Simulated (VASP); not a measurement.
Crystal: GaBAs2.

```
Ga B As
1.0
     2.63180    5.26359    2.63180
    -2.63180   -2.63180    5.26359
     5.26359   -5.26359    0.00000
Ga B As
4 4 8
Direct
  0.00000 0.00000 0.50000
  0.50000 0.25000 0.87500
  0.00000 0.00000 0.00000
  0.50000 0.25000 0.37500
  0.00000 0.50000 0.75000
  0.00000 0.50000 0.25000
  0.50000 0.75000 0.62500
  0.50000 0.75000 0.12500
  0.12500 0.18750 0.78125
  0.12500 0.18750 0.28125
  0.12500 0.68750 0.53125
  0.62500 0.43750 0.65625
  0.62500 0.93750 0.90625
  0.12500 0.68750 0.03125
  0.62500 0.43750 0.15625
  0.62500 0.93750 0.40625
```

The cell comes from a database or a generator and needn't be the stable form of this composition.

| Item | Value |
| --- | --- |
| Program | VASP 6.6.1 |
| Task | relaxation of cell and atoms |
| Functional | PBEsol |
| Potentials or basis | VASP PAW PBE potentials, release 64 (Ga_d, B, As) |
| Cutoff | 600 eV |
| k mesh | 4 × 4 × 4 |
| Occupations | gaussian, width 0.02 eV |
| Spin | no spin polarisation |

At the start: pressure 1.5 GPa; volume 18.23 Å³/atom.

**Question.** How do energy, volume and symmetry change on relaxing?

**Answer.** Over 23 steps the energy falls by 225.1 meV/atom and the volume is 17.71 Å³/atom (-2.9 %); space group Cm (No. 8, to 0.05 Å).

The path:
| step | energy change (eV) | largest force (eV/Å) | pressure (GPa) | volume (Å³) |
| --- | --- | --- | --- | --- |
| 1 | 0.0000 | 3.6160 | 1.51 | 291.66 |
| 2 | -2.7445 | 1.3562 | -3.79 | 298.97 |
| 3 | -2.9218 | 0.9737 | -4.77 | 301.42 |
| 4 | -3.3906 | 0.9886 | 2.34 | 277.80 |
| 5 | -3.4159 | 0.8580 | 0.87 | 281.87 |
| 6 | -3.5629 | 0.3156 | 0.51 | 282.04 |
| 7 | -3.5654 | 0.3176 | 0.48 | 282.06 |
| 8 | -3.5805 | 0.2633 | -0.37 | 284.37 |
| 9 | -3.5816 | 0.2113 | -0.20 | 283.89 |
| 10 | -3.5899 | 0.1619 | -0.09 | 283.55 |
| 11 | -3.5946 | 0.1051 | 0.08 | 283.06 |
| 12 | -3.5984 | 0.0595 | 0.00 | 283.30 |
| 13 | -3.5984 | 0.0556 | 0.00 | 283.29 |
| 14 | -3.5993 | 0.0559 | -0.02 | 283.39 |
| 15 | -3.5994 | 0.0488 | -0.02 | 283.38 |
| 16 | -3.5999 | 0.0355 | 0.00 | 283.32 |
| 17 | -3.6001 | 0.0459 | 0.02 | 283.27 |
| 18 | -3.6006 | 0.0331 | 0.00 | 283.30 |
| 19 | -3.6008 | 0.0287 | -0.02 | 283.35 |
| 20 | -3.6008 | 0.0333 | -0.03 | 283.36 |
| 21 | -3.6010 | 0.0256 | 0.02 | 283.23 |
| 22 | -3.6010 | 0.0131 | 0.01 | 283.27 |
| 23 | -3.6011 | 0.0058 | 0.00 | 283.30 |

Final structure:
```
Ga B As
1.0
     2.57485    5.15755    2.61241
    -2.61142   -2.61142    5.32773
     5.16594   -5.16573    0.00012
Ga B As
4 4 8
Direct
  0.99186 0.99369 0.49795
  0.50831 0.25392 0.87708
  0.99186 0.99369 0.99795
  0.50831 0.25392 0.37708
  0.00939 0.51469 0.75236
  0.00939 0.51469 0.25236
  0.49268 0.73100 0.62320
  0.49268 0.73100 0.12320
  0.10721 0.22251 0.77678
  0.10721 0.22251 0.27678
  0.14232 0.66576 0.53558
  0.65917 0.47074 0.66477
  0.58906 0.89770 0.89728
  0.14232 0.66576 0.03558
  0.65917 0.47074 0.16477
  0.58906 0.89770 0.39728
```

Caveat: the PAW data sets were made with another functional, which shifts forces and pressure a little.

Timing: the PBEsol cell relaxation behind this (16 atoms in its input) took 38 min of wall time on 8 MPI ranks of Intel Xeon 6975P-C (Granite Rapids). The command was `mpirun -np 8 vasp_std > vasp.out`. The host was shared, so the time is rough.
